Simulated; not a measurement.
Theory: DFT PBE, scalar-relativistic, plane waves, PAW. The screen uses 420 eV, coarse Γ-centred meshes (up to 0.6 Å⁻¹ on the start cell), Gaussian smearing of 0.15 eV, tolerances of 0.08 eV/Å and 0.8 GPa and 16 steps at most, with the symmetry of each start kept. No spin polarisation. Energies are free energies per atom, good to about 0.1 eV/atom between metallic cells, end volumes are rough, and groups of ends are read at 0.1 Å.

The elements of Cd₃SnS₄ can share one set of fixed sites in Pm-3m (No. 221) in more than one way. Two unrelaxed cells with guessed sizes:

First order: Cd on 3c; Sn on 1b; S on 3d and 1a.

Space group Pm-3m (No. 221). a = 6.041 Å, b = 6.041 Å, c = 6.041 Å, α = 90.00°, β = 90.00°, γ = 90.00°
| atom | site | symmetry | x | y | z |
| --- | --- | --- | --- | --- | --- |
| Cd | 3c | 4/mm.m | 0.0000 | 0.5000 | 0.5000 |
| Sn | 1b | m-3m | 0.5000 | 0.5000 | 0.5000 |
| S | 3d | 4/mm.m | 0.5000 | 0.0000 | 0.0000 |
| S | 1a | m-3m | 0.0000 | 0.0000 | 0.0000 |

Second order: Cd on 3c; Sn on 1a; S on 3d and 1b.

Space group Pm-3m (No. 221). a = 6.012 Å, b = 6.012 Å, c = 6.012 Å, α = 90.00°, β = 90.00°, γ = 90.00°
```
atom  site  symmetry       x       y       z
  Cd    3c    4/mm.m  0.0000  0.5000  0.5000
  Sn    1a      m-3m  0.0000  0.0000  0.0000
   S    3d    4/mm.m  0.5000  0.0000  0.0000
   S    1b      m-3m  0.5000  0.5000  0.5000
```

Question: Which order of the elements ends lower, and by how much?

Answer: The second ends lower, by about 0.47 eV/atom. Both keep their space group. The first ends at 21.8 Å³/atom with a = 5.589 Å. Cd is surrounded by 2 Sn at 2.79 Å and 4 S at 2.79 Å; Sn is surrounded by 6 Cd at 2.79 Å; S on a site of symmetry 4/mmm is surrounded by 2 S at 2.79 Å and 4 Cd at 2.79 Å; S on a site of symmetry m-3m is surrounded by 6 S at 2.79 Å. The second ends at 22.1 Å³/atom with a = 5.610 Å. Around Cd lie 6 S at 2.80 Å; around Sn lie 6 S at 2.80 Å; S on a site of symmetry 4/mmm has 2 Sn at 2.80 Å and 4 Cd at 2.80 Å; S on a site of symmetry m-3m is surrounded by 6 Cd at 2.80 Å.

Both are trial structures, held by their symmetry.

Two of the runs behind this (PBE cell relaxation; inputs of 8 atoms) took 36 s of wall time each, on one thread of Intel Xeon at 2.5 GHz (Skylake/Cascade Lake). Launch command: `dft run input.yaml --threads 1 --pin off --max-ram 2560MiB --backend cpu --events-out ev --progress --plain --runs-dir out`. The hosts were shared, so the times are rough. The program was a development build.
